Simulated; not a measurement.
Start of a relaxation of Ta7Ti:

```cif
data_structure
_symmetry_space_group_name_H-M 'Cmmm'
_symmetry_Int_Tables_number 65
_cell_length_a 3.2800
_cell_length_b 4.6400
_cell_length_c 18.5500
_cell_angle_alpha 90.000
_cell_angle_beta 90.000
_cell_angle_gamma 90.000
_cell_volume 282.32
loop_
_atom_site_label
_atom_site_type_symbol
_atom_site_symmetry_multiplicity
_atom_site_Wyckoff_symbol
_atom_site_fract_x
_atom_site_fract_y
_atom_site_fract_z
_atom_site_occupancy
Ti1 Ti 2 a 0.00000 0.00000 0.00000 1
Ta1 Ta 4 l 0.50000 0.00000 0.87500 1
Ta2 Ta 4 k 0.00000 0.00000 0.75000 1
Ta3 Ta 4 l 0.50000 0.00000 0.37500 1
Ta4 Ta 2 d 0.00000 0.00000 0.50000 1
```

All numbers below come from DFT PBE, scalar-relativistic, plane waves, PAW. Cutoff 420 eV, Gaussian smearing, Γ-centred meshes. Cell and atoms relax first on a coarse mesh, the cell is then made exact in the group found at 0.06 to 0.08 Å, and last on a converged mesh; the steps can't lower the symmetry of their start. No spin polarisation.

A guess keeps its type if space group and coordination stay and the shape of the cell changes little (axis ratios within about 15 %, angles within 6°); the volume may change.

Task: Does it keep its structure type, or change into something else?

Result: It keeps its type. The symmetry stays Cmmm (No. 65). The volume per atom grows by 2.8 %, from 17.6 to 18.1 Å³. The shortest distance goes from 2.84 Å (Ta–Ti, Ta–Ta and Ti–Ti) to 2.85 Å (Ta–Ti). Counting neighbours within 15 % of an atom's shortest distance, the start has Ta 8, Ti 8 and the end Ta 8, Ti 8.

Energies over the elements count from the elements' standard structures at the same level, with no fitted energy shifts.

Task: At what energy does it end?

Result: +0.02 eV/atom. The formation energy is too near zero to say whether this cell lies below the elements.

The last run used a 12×12×2 mesh (in the run's order of axes) for its 8-atom cell and Gaussian smearing of 0.10 eV. The k mesh leaves some 4 meV/atom of noise in the energy of each metallic cell. Spin–orbit coupling, which can matter for Ta, is left out. A structure relaxed within its symmetry needn't be a true minimum.

Wall time of the runs with 8 atoms in the input, where recorded: PBE single point, 29 s; PBE cell relaxation (2 runs), 25 s to 3.3 min each. They ran on one thread of AMD EPYC 7R43 (Zen 3). Launch command: `dft run input.yaml --threads 1 --pin off --max-ram 2560MiB --backend cpu --events-out ev --progress --plain --runs-dir out`. This isn't a like-for-like benchmark. The hosts were shared, and the program was a development build.
